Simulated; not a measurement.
TiTe under changes of volume

One of the cells (28.374 Å³/atom); the others are scaled copies at fixed shape and fractional positions:

```
CELL_PARAMETERS angstrom
0.00000 3.05007 3.05007
3.05007 0.00000 3.05007
3.05007 3.05007 0.00000
ATOMIC_POSITIONS crystal
Ti 0.50000 0.50000 0.50000
Te 0.00000 0.00000 0.00000
```

The cell comes from a database or a generator and needn't be the stable form of this composition.

| Property | Result |
| --- | --- |
| Program | unnamed code |
| Functional | PBE |
| Potentials or basis | built-in PAW |
| Cutoff | 420 eV (not typed: the program's choice for these potentials) |
| k mesh | 8 × 8 × 8 |
| Occupations | fermi-dirac, width 0.05 eV |
| Spin | no spin polarisation |

| volume (Å³/atom) | energy over the lowest point (meV/atom) | pressure (GPa) |
| --- | --- | --- |
| 26.672 | 0.00 | -9.0 |
| 27.240 | 33.34 | -9.6 |
| 27.807 | 68.84 | -10.2 |
| 28.374 | 106.20 | -10.7 |
| 28.942 | 145.13 | -11.1 |
| 29.509 | ? | ? |
| 30.077 | 226.77 | -11.7 |

**Question.** What does the run at 29.509 Å³/atom give?

**Answer.** Energy over the lowest point 185.39 meV/atom; pressure -11.4 GPa.

Worked out: A Birch-Murnaghan fit of order 3 (a polynomial in V^(-2/3)) to the other rows has no minimum within the range. It gives 185.37 meV/atom at 29.509 Å³/atom, against the run's 185.39, and -dE/dV = -11.5 GPa, against -11.4.

Energies are extrapolated to zero smearing.

Cost: 7 timed runs behind this (PBE single point; inputs of 2 atoms) took 1.4 to 1.8 s of wall time each (median 1.5 s), on one thread of Intel Xeon at 2.3 GHz. Launch command: `dft run input.yaml --threads 1 --pin off --max-ram 3584MiB --backend cpu --events-out ev --progress --plain --runs-dir out`. The hosts were shared with other jobs. The program was a development build.
